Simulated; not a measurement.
Method: DFT PBE, scalar-relativistic, plane waves, PAW. Settings: cutoff 420 eV, Γ-centred meshes spaced at most about 0.3 Å⁻¹, and about 0.25 Å⁻¹ or finer for metals (2π included), Gaussian smearing. No spin polarisation.

Temperature and zero-point effects are left out.

Question: Order these relaxed structures of Ba2TeMo2 by energy, lowest first, with the energy over the lowest of them.
A.

```
Ba Te Mo
1.0
     4.22719    0.00000    0.00000
    -2.11359    3.66085    0.00000
     0.00000    0.00000   10.80670
Ba Te Mo
2 1 2
Direct
  0.33333 0.66667 0.21492
  0.66667 0.33333 0.78508
  0.00000 0.00000 0.00000
  0.33333 0.66667 0.53734
  0.66667 0.33333 0.46266
```

B.

```
Ba Te Mo
1.0
     1.99062   -7.32847    0.00000
     1.99062    7.32847    0.00000
     0.00000    0.00000    5.14983
Ba Te Mo
2 1 2
Cartesian
  1.9906 1.9244 2.5749
  1.9906 -1.9244 2.5749
  0.0000 0.0000 0.0000
  1.9906 4.3935 0.0000
  1.9906 -4.3935 0.0000
```

Answer: B (0 meV/atom), A (96 meV/atom). Forms: B Cmmm; A P-3m1. Counting Ba or Mo atoms around Te (for each partner element, those within 1.25 times its shortest distance or 1.15 times the sum of covalent radii, where it is the nearest in units of that sum or under 1.3): B has Te 10; A has Te 6. Both come from invented guesses. The lowest form computed isn't among them: it has space group I4/mmm (No. 139), 28.8 Å³/atom and lies 66 meV/atom below the best shown. Even the lowest of the cells shown lies +0.13 eV/atom against the elements.

These runs have no spin–orbit coupling, which can matter for Te. Cells relaxed within their symmetry can be saddle points. Some structure types and database cells were kept out of the candidates from the start, so a known form may be missing.
